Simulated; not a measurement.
**Structure search for YHf2O2**

These are results of an electronic-structure code, DFT PBE, scalar-relativistic, plane waves, PAW, not measurements. All cells share a 420 eV cutoff and Γ-centred k meshes spaced at most about 0.3 Å⁻¹ (about 0.25 or finer for metals, 2π included). No spin polarisation.

The zero of energy is the elements' standard structures at the same level (O₂ as a molecule); no fitted shifts are applied.

These are static total energies at zero pressure. Only the structures computed here compete, so a lower one can exist. Spin–orbit coupling, which can matter for Hf, is left out. In P-3m1, I4/mmm, R-3m an odd number of electrons in the primitive cell allows no gap without spin; a larger cell or a magnetic state could open one. A magnetic state wasn't ruled out in cells without spin, among them P-3m1, I4/mmm, R-3m.

Invented guesses were relaxed alike, and ends that match in structure were merged. ΔE counts from the first row. Coordination counts O atoms around Hf and Y (those within 1.25 times the shortest such distance or 1.15 times the sum of covalent radii; the shortest distance is added where it is long for a bond). The ends were matched against large subsets of the Crystallography Open Database and the Materials Project, so a missing match doesn't prove that a structure is unreported.

| # | reached from | type and space group | atoms | Å³/atom | coordination | ΔE (meV/atom) | gap on mesh (eV) | in databases |
| --- | --- | --- | --- | --- | --- | --- | --- | --- |
| 1 | EuMg2Bi2 type (P-3m1) | P-3m1 (No. 164) | 5 | 15.0 | Y 6, Hf 3 | 0 | 0.00 | no match |
| 2 | BaAs2Rh2 type (I4/mmm) | I4/mmm (No. 139) | 5 | 20.2 | Y 2, Hf 4 | 431 | 0.00 | no match |
| 3 | random cell | R-3m (No. 166) | 5 | 25.7 | Y 2, Hf 1 | 801 | 0.00 | no match |
| 4 | random cell | Pn-3m (No. 224) | 10 | 18.7 | Y 4, Hf 6 from 2.9 Å | 2821 | 0.00 | no match |

The lowest: Space group P-3m1 (No. 164), trigonal, a = 3.262 Å, c = 8.147 Å. Around Y lie 6 O at 2.34 Å, 6 Y at 3.26 Å and 6 Hf at 3.40 Å; Hf has 3 O at 2.37 Å, 9 Hf at 3.13–3.26 Å and 3 Y at 3.40 Å; O has 3 Y at 2.34 Å and 3 Hf at 2.37 Å. Its energy over the elements is −2.03 eV/atom. Whether it is stable depends on the other phases of the system, which aren't compared here. An observed structure of this formula, if there is one, may be missing.

```cif
data_structure
_symmetry_space_group_name_H-M 'P-3m1'
_symmetry_Int_Tables_number 164
_cell_length_a 3.2615
_cell_length_b 3.2615
_cell_length_c 8.1469
_cell_angle_alpha 90.000
_cell_angle_beta 90.000
_cell_angle_gamma 120.000
_cell_volume 75.05
loop_
_atom_site_label
_atom_site_type_symbol
_atom_site_symmetry_multiplicity
_atom_site_Wyckoff_symbol
_atom_site_fract_x
_atom_site_fract_y
_atom_site_fract_z
_atom_site_occupancy
Y1 Y 1 a 0.00000 0.00000 0.00000 1
Hf1 Hf 2 d 0.66667 0.33333 0.65311 1
O1 O 2 d 0.66667 0.33333 0.16975 1
```

The second: Space group I4/mmm (No. 139), tetragonal, a = 4.225 Å, c = 11.338 Å. Y has 2 O at 2.30 Å and 8 Hf at 3.53 Å; Hf has 4 O at 2.18 Å, 4 Hf at 2.99 Å and 4 Y at 3.53 Å; O has 4 Hf at 2.18 Å and 1 Y at 2.30 Å. Counting O atoms around Hf and Y, the first has Y 6, Hf 3 and the second has Y 2, Hf 4. Cells relaxed within their symmetry can be saddle points.

```
Y Hf O
1.0
    -2.11231    2.11231    5.66878
     2.11231   -2.11231    5.66878
     2.11231    2.11231   -5.66878
Y Hf O
1 2 2
Direct
  0.00000 0.00000 0.00000
  0.75000 0.25000 0.50000
  0.25000 0.75000 0.50000
  0.20298 0.20298 0.00000
  0.79702 0.79702 0.00000
```

Some candidate types were left out of the draw beforehand, so a known form may be missing.

The lowest cell is best read as a metal-rich layered suboxide: Y–O slabs with octahedrally coordinated Y alternate with double layers of Hf, whose Hf–Hf contacts of 3.13–3.26 Å are close to those in the metal. With Y as a trivalent cation and O as oxide, Hf needs to give up only a small part of its valence electrons, and the rest can fill Hf 5d-derived metal–metal bonding states.

The I4/mmm cell has more and shorter Hf–O bonds yet lies 431 meV/atom higher, probably because Y keeps only two O neighbours, too few for a large, electropositive cation. Y–O coordination alone doesn't set the order, however: Pn-3m has four O around Y but is the highest, as its Hf has essentially no bonding contact with O, and it lies even above the elements.

The negative energy of the lowest cell mainly reflects the strength of metal–oxygen bonds, which yttria together with oxygen-containing hafnium metal would also offer, so that mixture is the critical test.
